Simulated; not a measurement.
LaCuSeO, single run

The input file (plane waves):

```yaml
crystal:
  lattice:
    - [3.915448, 0.032413, 0.058027]
    - [0.032413, 4.059426, 0.021599]
    - [0.125518, 0.046721, 9.18479]
  atoms:
    - { symbol: Cu, position: [0.269456, 0.694288, 0.504672] }
    - { symbol: Cu, position: [0.776195, 0.229392, 0.496741] }
    - { symbol: La, position: [0.27593, 0.175732, 0.135958] }
    - { symbol: La, position: [0.728922, 0.774117, 0.855645] }
    - { symbol: Se, position: [0.29643, 0.279788, 0.649665] }
    - { symbol: Se, position: [0.750023, 0.719584, 0.312937] }
    - { symbol: O, position: [0.209411, 0.783282, 0.971753] }
    - { symbol: O, position: [0.748352, 0.316162, 0.9991] }
kpoints:
  mp_grid: { grid: [5, 5, 2], shift: [0.5, 0.0, 0.0] }
magnetization:
  spin_polarized: true
scf:
  occupations: { method: fermi_dirac }
  max_iter: 3
hamiltonian:
  pseudopotentials: { kind: paw }
  xc: r2scan
  hubbard: { projectors: atomic, sites: [{ species: Cu, l: d, u_eff: 3.91 }] }
basis:
  ecutwfc: 500
output:
  forces: true
  stress: true
  eigenvalues: true
```

Launch command:

```bash
dft run input.yaml --threads 1 --pin off --max-ram 2560MiB --backend cpu --events-out ev --progress --plain --runs-dir out
```

Origin of the cell: a strained cell with displaced atoms, so it need not be a known compound.

The smearing width isn't typed, so it takes its default of 0.1 eV.

Output (shortened):

```
Pseudopotentials: kind: paw
Pseudopotential: Cu, paw, valence charge 19, recommended cutoff 500 eV (meta_gga), Cu.paw
Pseudopotential: La, paw, valence charge 11, recommended cutoff 500 eV (meta_gga), La.paw
Pseudopotential: Se, paw, valence charge 16, recommended cutoff 500 eV (meta_gga), Se.paw
Pseudopotential: O, paw, valence charge 6, recommended cutoff 500 eV (meta_gga), O.paw
Functional definition: r2SCAN
  exchange = r2scan_x(k0 = k0, k1 = k1, a1 = a1)
  correlation = r2scan_c
Crystal: 8 atoms, lattice volume = 145.944 Å³
Basis set: ecut = 500 eV, 3715 PW (Γ), exchange–correlation on 120×120×288 points (64 copies of the dense FFT grid, shifted against one another)
Bands: 63, of which v1, the nominal top of the filled ones, is band 52 counted from 1 (51 counted from 0)
[… 15 lines left out …]
Initial density: superposition of atomic densities (chi_scale 0.1, normalization cell, long waves kept (reshape's long-wave potential 0.48 eV rms))
Functional: x = r2scan, c = r2scan; τ floored in thin density (d = 2e-4 eV/Å³)
SCF iter   1: F=—  HF=-37896.404788 eV  Δρ=2.51e-2  dr2=4.52e0  dr2_τ=1.94e-2  dr2_m=0.00e0  M=0.000 μB ∫|m|=0.000 μB
SCF iter   2: F=—  HF=-37896.103975 eV  Δρ=1.46e-2  dr2=1.58e0  dr2_τ=9.03e-3  dr2_m=0.00e0  M=0.000 μB ∫|m|=0.000 μB
SCF iter   3: F=—  HF=-37896.023270 eV  Δρ=8.17e-3  dr2=4.69e-1  dr2_τ=4.12e-3  dr2_m=0.00e0  M=0.000 μB ∫|m|=0.000 μB
Error: did not converge after 3 iterations: dr2 = 4.69e-1 (threshold 1.00e-7), under the density mixer `msr1`, which `scf.mixing.algorithm: auto` chose by the deck's other keys (type `scf.mixing.algorithm: msr1` to keep it); […]
Occupation matrices written to <dir>
```

Problem. What went wrong?

Solution. It holds too few SCF iterations: `scf.max_iter` typed as 3. No converged result was reached.

Time: 28 s on 1 thread of Intel(R) Xeon(R) 6975P-C (Granite Rapids), with other jobs on the host, peak memory 0.96 GiB, from the program's own first density.
